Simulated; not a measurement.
# Migration of H in Pd, part 2 of 3

How high is the barrier in Pd when interstitial H hops to an equivalent place? Supercell of 16 sites; relaxed ends, then a climbing-image band.

DFT LDA, scalar-relativistic, plane waves, PAW. Earlier steps stand in the parts before.

## 4. The relaxation

input.yaml reads:

```yaml
crystal:
  lattice:
    - [0.0, 1.9227552155, 1.9227552155]
    - [1.9227552155, 0.0, 1.9227552155]
    - [1.9227552155, 1.9227552155, 0.0]
  atoms:
    - { symbol: Pd, position: [0.0, 0.0, 0.0] }
basis:
  ecutwfc: 420
kpoints:
  mp_grid: { grid: [18, 18, 18] }
hamiltonian:
  xc: lda
scf:
  occupations: { method: gaussian, width: 0.1 }
output:
  forces: true
  stress: true
  eigenvalues: true
  write_density: true
  write_potential: true
  elf: true
  volumetric_format: npy
relax:
  adjacent_minimum: "off"
  f_tol: 0.005
  max_steps: 80
  cell: { stress_tol: 0.05 }
```

The run is started by

```console
$ dft run input.yaml --threads 4 --pin off --max-ram 10240MiB --backend cpu --events-out ev --progress --plain --runs-dir out
```

Log:

```text
Warning: RAYON_NUM_THREADS=4 ignored (pool sized by the plan → 4); use --threads N
Engine: dft, aarch64-unknown-linux-gnu
Pseudopotentials: kind: paw
Pseudopotential: Pd, paw, valence charge 18, recommended cutoff 420 eV (normal), Pd.paw
Functional definition: SPW92
  exchange = slater_x
  correlation = pw_c
Crystal: 1 atoms, lattice volume = 14.217 Å³
Basis set: ecut = 420 eV, 283 PW (Γ)
Bands: 13, of which v1, the nominal top of the filled ones, is band 9 counted from 1 (8 counted from 0)
Symmetry: 48 space group operations
Space group: Fm-3m (ITA 225), of the structure as read, at distance tolerance 2.4e-5 Å
k-points: 195 of 5832
Non-local potential: Pd, projectors of the file, l = 0: 2, l = 1: 2, l = 2: 2, l = 3: 1
PAW form: soft (Blöchl's): semilocal exchange-correlation on the pseudo side does not see the compensation charge
PAW frozen core: Pd, regenerated for the run's functional, and the local potential with it (the file was generated under x = pbe(κ = 0.804, μ = 0.2195149727645171), c = pbe(β = 0.06672455060314922))
PAW one-centre angular grid: Pd, 590 points (default); XC on 64 Gauss nodes
Initial density: superposition of atomic densities (neutral atoms: chi_scale 0, normalization atom), corrected by the library's trained network
Initial wavefunctions: pseudopotential atomic-orbital guess
Functional: x = slater, c = lda
SCF iter   1: F=—  HF=-6844.596807 eV  |F-HF|=—  |Δ(HF+E_count)|=         —  Δρ=1.18e-2  dr2=1.45e-2  ethr=1.77e-3  ⟨swp⟩=5.0  Hψ=14742  notcnv=0
preconditioner: auto → none  [metal: Δε(μ)=0.005 eV  Ē_g=14.548 eV  σ=0.100 eV  W_gap=0.03  n_scr=8 (ndim 8)  ℏωp=31.1 eV  f_vac=0.000  D(μ)=2.20/eV (n_scr^D=26)  sad-step TF]
SCF iter   2: F=—  HF=-6844.592939 eV  |F-HF|=—  |Δ(HF+E_count)|=   3.87e-3  Δρ=3.79e-3  dr2=9.18e-4  ethr=8.03e-5  ⟨swp⟩=1.0  Hψ=4095  notcnv=0
SCF iter   3: F=—  HF=-6844.592662 eV  |F-HF|=—  |Δ(HF+E_count)|=   2.77e-4  Δρ=9.57e-4  dr2=2.97e-5  ethr=5.10e-6  ⟨swp⟩=2.0  Hψ=3121  notcnv=0
SCF iter   4: F=—  HF=-6844.592666 eV  |F-HF|=—  |Δ(HF+E_count)|=   3.27e-6  Δρ=8.45e-5  dr2=6.15e-7  ethr=1.65e-7  ⟨swp⟩=2.2  Hψ=3828  notcnv=0
iter 5 did not close the SCF: its close was put off for the readings that it lacked (scf_convergence_deferred on its scf_iter line)
SCF iter   5: F=-6844.592666 eV  HF=-6844.592666 eV  |F-HF|=3.43e-9  |Δ(HF+E_count)|=   3.42e-7  Δρ=8.20e-6  dr2=3.33e-9  ethr=3.42e-9  ⟨swp⟩=2.2  Hψ=3952  notcnv=0
SCF iter   6: F=-6844.592666 eV  HF=-6844.592666 eV  |F-HF|=1.02e-10  |Δ(HF+E_count)|=   1.84e-9  Δρ=1.14e-6  dr2=1.32e-10  ethr=1.85e-11  ⟨swp⟩=4.0  Hψ=12186  notcnv=0
SCF 1 converged in 6 iterations: F = -6844.592666 eV  dr2 = 1.32e-10
relax step   1: F+E_penalty+E_count = -6844.59266589 eV  Δ(F+E_penalty+E_count) = +0.000e0 eV  max|allowed force component| = 0.000e0 eV/Å  Δτ_max = 0.0000 Å  P = -1.143 GPa  Ω = 14.217 Å³  (6 SCF iters, dr2 threshold 1.00e-7 eV, accepted)
Crystal: 1 atoms, lattice volume = 14.094 Å³
Initial density: handed on by an earlier stage of this run
Initial wavefunctions: those handed on with the density
iter 1 solved again at ethr=3.80e-7 eV; its pass at ethr=3.10e-3 eV (dr2=6.84e-5 eV) is discarded
SCF iter   1: F=—  HF=-6844.592841 eV  |F-HF|=—  |Δ(HF+E_count)|=         —  Δρ=8.69e-4  dr2=8.02e-5  ethr=3.80e-7  ⟨swp⟩=2.1  Hψ=16759  notcnv=0
preconditioner: auto → none  [metal: Δε(μ)=0.005 eV  Ē_g=14.684 eV  σ=0.100 eV  W_gap=0.03  n_scr=8 (ndim 8)  ℏωp=31.3 eV  f_vac=0.000  D(μ)=2.19/eV (n_scr^D=26)]
SCF iter   2: F=—  HF=-6844.592823 eV  |F-HF|=—  |Δ(HF+E_count)|=   1.79e-5  Δρ=5.09e-4  dr2=1.48e-5  ethr=3.80e-7  ⟨swp⟩=2.0  Hψ=3459  notcnv=0
SCF iter   3: F=—  HF=-6844.592819 eV  |F-HF|=—  |Δ(HF+E_count)|=   3.73e-6  Δρ=1.88e-4  dr2=2.59e-6  ethr=8.20e-8  ⟨swp⟩=2.5  Hψ=3942  notcnv=0
SCF iter   4: F=—  HF=-6844.592819 eV  |F-HF|=—  |Δ(HF+E_count)|=   4.70e-7  Δρ=8.11e-5  dr2=4.49e-7  ethr=1.44e-8  ⟨swp⟩=1.0  Hψ=2535  notcnv=0
SCF iter   5: F=-6844.592819 eV  HF=-6844.592819 eV  |F-HF|=7.49e-9  |Δ(HF+E_count)|=   9.27e-8  Δρ=1.77e-5  dr2=2.14e-8  ethr=5.56e-10  ⟨swp⟩=6.6  Hψ=11728  notcnv=0
SCF 2 converged in 5 iterations: F = -6844.592819 eV  dr2 = 2.14e-8
relax step   2: F+E_penalty+E_count = -6844.59281878 eV  Δ(F+E_penalty+E_count) = -1.529e-4 eV  max|allowed force component| = 0.000e0 eV/Å  Δτ_max = 0.0000 Å  P = +0.826 GPa  Ω = 14.094 Å³  energy of the carried Pulay correction = +2.405e-5 eV  (5 SCF iters, dr2 threshold 1.00e-7 eV, accepted)
Crystal: 1 atoms, lattice volume = 14.145 Å³
iter 1 solved again at ethr=5.64e-8 eV; its pass at ethr=3.10e-3 eV (dr2=1.02e-5 eV) is discarded
SCF iter   1: F=—  HF=-6844.592942 eV  |F-HF|=—  |Δ(HF+E_count)|=         —  Δρ=3.46e-4  dr2=1.29e-5  ethr=5.64e-8  ⟨swp⟩=2.0  Hψ=16226  notcnv=0
preconditioner: auto → none  [metal: Δε(μ)=0.003 eV  Ē_g=14.639 eV  σ=0.100 eV  W_gap=0.02  n_scr=8 (ndim 8)  ℏωp=31.2 eV  f_vac=0.000  D(μ)=2.20/eV (n_scr^D=26)]
SCF iter   2: F=—  HF=-6844.592940 eV  |F-HF|=—  |Δ(HF+E_count)|=   2.88e-6  Δρ=2.04e-4  dr2=2.39e-6  ethr=5.64e-8  ⟨swp⟩=2.0  Hψ=3476  notcnv=0
SCF iter   3: F=—  HF=-6844.592939 eV  |F-HF|=—  |Δ(HF+E_count)|=   6.09e-7  Δρ=7.51e-5  dr2=4.14e-7  ethr=1.33e-8  ⟨swp⟩=2.5  Hψ=3960  notcnv=0
SCF iter   4: F=-6844.592939 eV  HF=-6844.592939 eV  |F-HF|=2.57e-8  |Δ(HF+E_count)|=   7.56e-8  Δρ=3.24e-5  dr2=7.19e-8  ethr=5.56e-10  ⟨swp⟩=6.1  Hψ=11445  notcnv=0
SCF 3 converged in 4 iterations: F = -6844.592939 eV  dr2 = 7.19e-8
relax step   3: F+E_penalty+E_count = -6844.59293885 eV  Δ(F+E_penalty+E_count) = -1.201e-4 eV  max|allowed force component| = 0.000e0 eV/Å  Δτ_max = 0.0000 Å  P = -0.010 GPa  Ω = 14.145 Å³  energy of the carried Pulay correction = +1.399e-5 eV  (4 SCF iters, dr2 threshold 1.00e-7 eV, accepted)
Initial wavefunctions: pseudopotential atomic-orbital guess (no wavefunctions were taken with the density)
iter 1 solved again at ethr=1.66e-8 eV; its pass at ethr=3.10e-3 eV (dr2=2.99e-6 eV) is discarded
SCF iter   1: F=—  HF=-6844.592928 eV  |F-HF|=—  |Δ(HF+E_count)|=         —  Δρ=3.23e-5  dr2=7.14e-8  ethr=1.66e-8  ⟨swp⟩=2.5  Hψ=20756  notcnv=0
preconditioner: auto → none  [metal: Δε(μ)=0.002 eV  Ē_g=14.638 eV  σ=0.100 eV  W_gap=0.01  n_scr=8 (ndim 8)  ℏωp=31.2 eV  f_vac=0.000  D(μ)=2.20/eV (n_scr^D=26)]
SCF iter   2: F=—  HF=-6844.592927 eV  |F-HF|=—  |Δ(HF+E_count)|=   1.43e-6  Δρ=1.77e-5  dr2=1.47e-8  ethr=3.97e-10  ⟨swp⟩=1.9  Hψ=3244  notcnv=0
SCF iter   3: F=—  HF=-6844.592927 eV  |F-HF|=—  |Δ(HF+E_count)|=   1.04e-9  Δρ=6.35e-6  dr2=5.52e-9  ethr=8.15e-11  ⟨swp⟩=2.1  Hψ=3941  notcnv=0
SCF iter   4: F=—  HF=-6844.592927 eV  |F-HF|=—  |Δ(HF+E_count)|=   1.49e-9  Δρ=4.91e-7  dr2=1.07e-11  ethr=3.06e-11  ⟨swp⟩=2.3  Hψ=3405  notcnv=0
SCF iter   5: F=-6844.592927 eV  HF=-6844.592927 eV  |F-HF|=1.82e-12  |Δ(HF+E_count)|=  3.64e-12  Δρ=6.50e-8  dr2=2.91e-13  ethr=1.00e-12  ⟨swp⟩=4.6  Hψ=8845  notcnv=0
SCF 4 converged in 5 iterations: F = -6844.592927 eV  dr2 = 2.91e-13
relax step   4: F+E_penalty+E_count = -6844.59292678 eV  Δ(F+E_penalty+E_count) = +1.207e-5 eV  max|allowed force component| = 0.000e0 eV/Å  Δτ_max = 0.0000 Å  P = -0.010 GPa  Ω = 14.145 Å³  stress off target by 9.65e-3 GPa  SCF on the basis re-selected at this cell (its energy is not comparable with the rows above)  (5 SCF iters)
basis re-selected at this cell: Δ(F+E_penalty+E_count) = +1.207e-5 eV, ΔP = +0.001 GPa vs the last step (what re-selecting the basis moved, of the pressure what is left beyond the Pulay correction that the steps carried, after the strain that the cell walked since its last selection, with what the two solves' SCF thresholds leave and, on support functions, any second-order correction that the steps lacked; it is no measure of the basis error at this ecutwfc). This SCF's stress stands 9.65e-3 GPa from its target on what of the cell is left free (relax.cell.stress_tol is 5.00e-2 GPa) and its largest allowed force component is 0.00e0 eV/Å (relax.f_tol is 5.00e-3 eV/Å): within both
SCF converged after 5 iterations
Free energy (F): -6844.592927 eV
Harris-Foulkes:  -6844.592927 eV  (|F-HF|=1.82e-12)
Internal energy: -6844.581907 eV  (E = F + TS)
E sigma→0 (E₀):  -6844.587417 eV
Entropy (-TS):   -0.011019 eV (-11.019 meV/atom)
Fermi energy:    20.612640 eV
--- Per-component energies (eV) ---
  E_band       = -124.469078
  E_kinetic    = 514.374331
  E_local      = -1693.279591  (includes V_loc(G=0)·N_el)
  E_nonlocal   = 222.754609
  E_hartree    = 687.721756
  E_xc         = -168.199647
  E_vxc        = -212.011289  (∫ρ·V_xc dr)
  E_paw        = -3622.704123  (= ΣΔE_a)
  E_vpaw       = -331.750864  (= ΣTr[D̂ρ^β])
  E_aug_tail   = 0.000189  (compensation charges beyond the density's cutoff)
  E_ewald      = -2785.930165
  E_core_change = 0.680734  (= ΣΔE_core)
  E_smearing   = -0.011019  (= −TS)
  E_closure    = 0.000000  (closes the sum)
  Σ components = -6844.592927   (vs F -6844.592927, Δ=0.00e0)
--- Forces (eV/Å), atoms counted from 1 ---
  atom   1  Pd     0.00000000     0.00000000     0.00000000
  max |Σ_I F_I| component: 8.22e-32 eV/Å
--- Stress (GPa, compression-positive) ---
       -0.009653      -0.000000      -0.000000
       -0.000000      -0.009653      -0.000000
       -0.000000      -0.000000      -0.009653
  P = ⅓ Tr σ = -0.0097 GPa (-0.097 kbar)
--- Band table (eV; the first three rows and the last of 195) ---
  k-point 0: bands = ["-63.5175", "-29.0355", "-29.0355", "-29.0355", "13.0082", "17.5390", "17.5390", "17.5390", "19.2989", "19.2989", "37.5946", "42.4661", "42.4661"]
  k-point 1: bands = ["-63.5155", "-29.0504", "-29.0376", "-29.0376", "13.1255", "17.4951", "17.5811", "17.5811", "19.2777", "19.2777", "37.7308", "41.7600", "42.6108"]
  k-point 2: bands = ["-63.5097", "-29.0933", "-29.0436", "-29.0436", "13.4639", "17.3856", "17.6913", "17.6913", "19.2332", "19.2332", "38.0598", "40.2741", "43.0282"]
  k-point 194: bands = ["-63.4285", "-29.3795", "-29.3314", "-29.2198", "15.9014", "16.5737", "17.3686", "19.2350", "20.9333", "28.9067", "30.4159", "31.1262", "32.5640"]
--- Relaxed structure (3 steps of the walk, 3 accepted, 1 SCFs on fresh bases) ---
  F+E_penalty+E_count = -6844.59292678 eV   max|allowed force component| = 0.000e0 eV/Å   (the final SCF, on the basis selected at the relaxed cell)
  cell:  # Å, volume = 14.1452 Å³
    - [-7.0887373027959555e-34, 1.91952100245694, 1.91952100245694]
    - [1.91952100245694, -6.623983642764267e-34, 1.91952100245694]
    - [1.91952100245694, 1.91952100245694, -6.579200099506396e-34]
  atoms:
    - { symbol: Pd, position: [0.0, 0.0, 0.0] }
```

Run time: 2.9 s. Hardware: 4 threads of Arm Neoverse V1, shared host; peak memory 0.31 GiB.

The steps of the relaxation:

```
step  E - E(step 1) (eV/cell)  largest force component (eV/Å)  pressure (GPa)  volume (Å³)
   1                   0.0000                          0.0000           -1.14        14.22
   2                  -0.0002                          0.0000            0.83        14.09
   3                  -0.0003                          0.0000           -0.01        14.15
   4                  -0.0003                          0.0000           -0.01        14.15
```

Step 1 is the start. Step 4 repeats the geometry before it on a plane-wave basis chosen anew for that cell, so its energy need not be comparable with the rows above.

Lengths and angles in the start's conventional setting:

|  | before | after | change |
| --- | --- | --- | --- |
| a (Å) | 3.846 | 3.839 | -0.2 % |
| b (Å) | 3.846 | 3.839 | -0.2 % |
| c (Å) | 3.846 | 3.839 | -0.2 % |
| volume (Å³/atom) | 14.22 | 14.15 | -0.5 % |
| shortest distance (Å) | 2.719 | 2.715 | -0.2 % |
| space group (0.01 Å) | Fm-3m | Fm-3m | same |

The run keeps the 48 symmetry operations of the start, so it could not have lowered the symmetry.

Axes a, b and c in the maps are those of this run's conventional cell (a, b, c = 3.839, 3.839, 3.839 Å).

Density in a lattice plane of the grid's cell (edges 3.84 and 3.84 Å, at 0.000 of the third edge), which holds Pd.

Values in e/Å³, 12 rows by 12 columns:
```
11.73  8.96  3.40  0.64  0.26  0.17  0.16  0.17  0.26  0.64  3.41  8.95
 5.11  3.40  1.21  0.42  0.27  0.26  0.27  0.26  0.27  0.42  1.21  3.41
 0.81  0.64  0.42  0.33  0.42  0.64  0.81  0.64  0.42  0.32  0.42  0.64
 0.27  0.26  0.27  0.42  1.21  3.40  5.11  3.41  1.21  0.42  0.27  0.26
 0.16  0.17  0.26  0.64  3.40  8.96 11.73  8.95  3.41  0.64  0.26  0.17
 0.13  0.16  0.27  0.81  5.11 11.73 13.93 11.73  5.11  0.81  0.27  0.16
 0.16  0.17  0.26  0.64  3.41  8.95 11.73  8.96  3.40  0.64  0.26  0.17
 0.27  0.26  0.27  0.42  1.21  3.41  5.11  3.40  1.21  0.42  0.27  0.26
 0.81  0.64  0.42  0.32  0.42  0.64  0.81  0.64  0.42  0.33  0.42  0.64
 5.11  3.41  1.21  0.42  0.27  0.26  0.27  0.26  0.27  0.42  1.21  3.40
11.73  8.95  3.41  0.64  0.26  0.17  0.16  0.17  0.26  0.64  3.40  8.96
13.93 11.73  5.11  0.81  0.27  0.16  0.13  0.16  0.27  0.81  5.11 11.73
```
Columns run along the first of these edges and rows up along the second, over one cell in 12 and 12 even steps from the bottom left corner. Atoms in the plane (fractional): Pd at (0.00, 0.00), Pd at (0.50, 0.50).

ELF in the same plane.

Values, 12 rows by 12 columns:
```
0.42 0.50 0.49 0.28 0.19 0.17 0.16 0.17 0.19 0.28 0.49 0.50
0.54 0.49 0.35 0.21 0.20 0.19 0.19 0.19 0.20 0.21 0.35 0.49
0.33 0.28 0.21 0.21 0.21 0.28 0.33 0.28 0.21 0.21 0.21 0.28
0.19 0.19 0.20 0.21 0.35 0.49 0.54 0.49 0.35 0.21 0.20 0.19
0.16 0.17 0.19 0.28 0.49 0.50 0.42 0.50 0.49 0.28 0.19 0.17
0.15 0.16 0.19 0.33 0.54 0.42 0.23 0.42 0.54 0.33 0.19 0.16
0.16 0.17 0.19 0.28 0.49 0.50 0.42 0.50 0.49 0.28 0.19 0.17
0.19 0.19 0.20 0.21 0.35 0.49 0.54 0.49 0.35 0.21 0.20 0.19
0.33 0.28 0.21 0.21 0.21 0.28 0.33 0.28 0.21 0.21 0.21 0.28
0.54 0.49 0.35 0.21 0.20 0.19 0.19 0.19 0.20 0.21 0.35 0.49
0.42 0.50 0.49 0.28 0.19 0.17 0.16 0.17 0.19 0.28 0.49 0.50
0.23 0.42 0.54 0.33 0.19 0.16 0.15 0.16 0.19 0.33 0.54 0.42
```
Columns run along the first of these edges and rows up along the second, over one cell in 12 and 12 even steps from the bottom left corner. Atoms in the plane (fractional): Pd at (0.00, 0.00), Pd at (0.50, 0.50).

Both are smooth fields of the valence electrons: close to the nuclei they are not physical.

## 5. Relaxing the first end

The supercell's rows are 1 1 1; -3 1 1; 1 -3 1 in vectors of the relaxed cell. Atom 17 is the H that will move.

input.yaml reads:

```yaml
crystal:
  lattice:
    - [3.8390420049, 3.8390420049, 3.8390420049]
    - [3.8390420049, -3.8390420049, -3.8390420049]
    - [-3.8390420049, 3.8390420049, -3.8390420049]
  atoms:
    - { symbol: Pd, position: [0.0, 0.75, 0.25] }
    - { symbol: Pd, position: [0.25, 0.75, 0.0] }
    - { symbol: Pd, position: [0.0, 0.5, 0.5] }
    - { symbol: Pd, position: [0.5, 0.75, 0.75] }
    - { symbol: Pd, position: [0.25, 0.5, 0.25] }
    - { symbol: Pd, position: [0.75, 0.75, 0.5] }
    - { symbol: Pd, position: [0.5, 0.5, 0.0] }
    - { symbol: Pd, position: [0.0, 0.25, 0.75] }
    - { symbol: Pd, position: [0.25, 0.25, 0.5] }
    - { symbol: Pd, position: [0.75, 0.5, 0.75] }
    - { symbol: Pd, position: [0.0, 0.0, 0.0] }
    - { symbol: Pd, position: [0.5, 0.25, 0.25] }
    - { symbol: Pd, position: [0.75, 0.25, 0.0] }
    - { symbol: Pd, position: [0.25, 0.0, 0.75] }
    - { symbol: Pd, position: [0.5, 0.0, 0.5] }
    - { symbol: Pd, position: [0.75, 0.0, 0.25] }
    - { symbol: H, position: [0.5127593116, 0.017272075, -0.0051966874] }
basis:
  ecutwfc: 420
  xc_grid: 2
kpoints:
  mp_grid: { grid: [4, 4, 4], shift: [0.5, 0.5, 0.5] }
hamiltonian:
  xc: lda
scf:
  occupations: { method: gaussian, width: 0.1 }
output:
  forces: true
  stress: false
  eigenvalues: true
  write_density: true
  write_potential: true
  elf: true
  volumetric_format: npy
relax:
  adjacent_minimum: "off"
  f_tol: 0.02
  max_steps: 60
```

The run is started by

```console
$ dft run input.yaml --threads 4 --pin off --max-ram 10240MiB --backend cpu --events-out ev --progress --plain --runs-dir out
```

Log (excerpt; [...] marks lines left out):

```text
Warning: RAYON_NUM_THREADS=4 ignored (pool sized by the plan → 4); use --threads N
[...]
[... 2 set-up lines as earlier in the session ...]
Pseudopotential: H, paw, valence charge 1, recommended cutoff 420 eV (normal), H.paw
[... 1 set-up line as earlier in the session ...]
[...]
Crystal: 17 atoms, lattice volume = 226.323 Å³
[...]
--- Forces (eV/Å), atoms counted from 1 ---
  atom   1  Pd     0.00027732    -0.00010819    -0.00022150
  atom   2  Pd     0.00020963    -0.00013111     0.00000799
  atom   3  Pd     0.00039378    -0.00009301     0.00001195
  atom   4  Pd     0.00104451    -0.00010169    -0.00062327
  atom   5  Pd     0.00028886     0.00007272     0.00000750
  atom   6  Pd     0.00038665    -0.00012318     0.00000681
  atom   7  Pd     0.00060143    -0.00028222    -0.00018582
  atom   8  Pd     0.00027572    -0.00010879     0.00024949
[...]
--- Band table (eV; the first three rows and the last of 32) ---
```

## 6. The log goes on: H interstitial, charge +0, atoms relaxed

Output, continued (excerpt; [...] marks lines left out):

```text
[...]
--- Relaxed structure (5 steps of the walk, 5 accepted, 0 SCFs on fresh bases) ---
  F+E_penalty+E_count = -109529.33767221 eV   max|allowed force component| = 9.154e-3 eV/Å
  atoms:
    - { symbol: Pd, position: [0.0007011222557284369, 0.7509455266802341, 0.24970651650087683] }
    - { symbol: Pd, position: [0.24738640220590724, 0.7476181560474155, -0.0002669217349538233] }
[...]
    - { symbol: Pd, position: [0.7541465145728119, 0.2543792286168832, -0.0002680250126428363] }
    - { symbol: Pd, position: [0.24720311498065892, 0.0008643050726305501, 0.7463036239810136] }
    - { symbol: Pd, position: [0.5006751293012115, 0.0009179118158997438, 0.49972025744240195] }
    - { symbol: Pd, position: [0.7539994718393424, 0.0008649087197280525, 0.25309934709809645] }
    - { symbol: H, position: [0.5018950554653807, 0.0025004079609847185, -0.0006968325592147384] }
```

Wall time 4.4 min (4 threads of Arm Neoverse V1, shared host); peak memory 1.6 GiB.

Step by step:

```tsv
step	energy from step 1 (eV/cell)	largest force component (eV/Å)
1	0.0000	0.7705
2	-0.0451	0.1429
3	-0.0500	0.0993
4	-0.0552	0.0092
5	-0.0552	0.0092
```

Step 1 is the start. Step 5 solves the same geometry again.

The atom that moved most is H17, by 0.12 Å.

The maps below use the cell's axes, with the origin moved to put the defect at the centre.

Density in a lattice plane of the grid's cell (edges 6.65 and 6.65 Å, at 0.501 of the third edge), which holds Pd and H.

Values in e/Å³, 12 rows by 12 columns:
```
 0.18  0.26  0.30  0.24  0.56  4.73  6.78  1.25  0.31  0.49  0.59  0.28
 0.24  0.30  0.26  0.18  0.26  0.57  0.49  0.30  1.23  6.93  5.36  0.60
 0.22  0.24  0.18  0.14  0.18  0.23  0.21  0.44  6.22 13.59  7.12  0.50
 0.49  0.57  0.27  0.18  0.25  0.28  0.25  0.52  4.25  6.40  1.30  0.31
 6.62  4.80  0.58  0.23  0.28  0.31  0.42  0.44  0.53  0.45  0.30  1.19
13.91  6.82  0.50  0.21  0.25  0.43  1.49  0.45  0.25  0.21  0.48  6.58
 6.78  1.25  0.31  0.44  0.53  0.44  0.45  0.32  0.28  0.23  0.56  4.73
 0.50  0.31  1.24  6.26  4.30  0.54  0.25  0.28  0.25  0.18  0.26  0.57
 0.22  0.49  6.90 13.60  6.43  0.45  0.21  0.23  0.18  0.14  0.18  0.24
 0.24  0.58  5.30  7.08  1.30  0.30  0.48  0.57  0.26  0.18  0.26  0.30
 0.18  0.27  0.59  0.50  0.31  1.19  6.62  4.79  0.58  0.24  0.30  0.27
 0.14  0.18  0.24  0.22  0.48  6.58 13.91  6.82  0.50  0.22  0.24  0.18
```
Columns run along the first of these edges and rows up along the second, over one cell in 12 and 12 even steps from the bottom left corner. Atoms in the plane (fractional): Pd at (0.00, 0.50), Pd at (0.25, 0.25), Pd at (0.50, 1.00), Pd at (0.75, 0.75), H at (0.50, 0.50).

ELF in the same plane.

Ten even steps from '0' (0.15) to '9' (0.96):
```
000000001343343100000000
000000001344431000122100
000000000111100013444310
000000000000000134334310
000000000000000243124300
000000000000000343343100
111100000000000244431000
444310000001331111100013
334310000025874100000134
024300000148995100000242
343100000148862000001343
431000111113310000001344
100013444200000000000111
000134334300000000000000
000342134200000000000000
001343343100000000000000
001344431000111100000000
000122100013444310000000
000000000134334310000000
000000000242024300000000
```
Columns run along the first of these edges and rows up along the second, over one cell in 24 and 20 even steps from the bottom left corner. Atoms in the plane (fractional): Pd at (0.00, 0.50), Pd at (0.25, 0.25), Pd at (0.50, 1.00), Pd at (0.75, 0.75), H at (0.50, 0.50).

Both are smooth fields of the valence electrons: close to the nuclei they are not physical.

Outside the cores ELF peaks at 0.96 at H.

(Continued in part 3 of 3.)
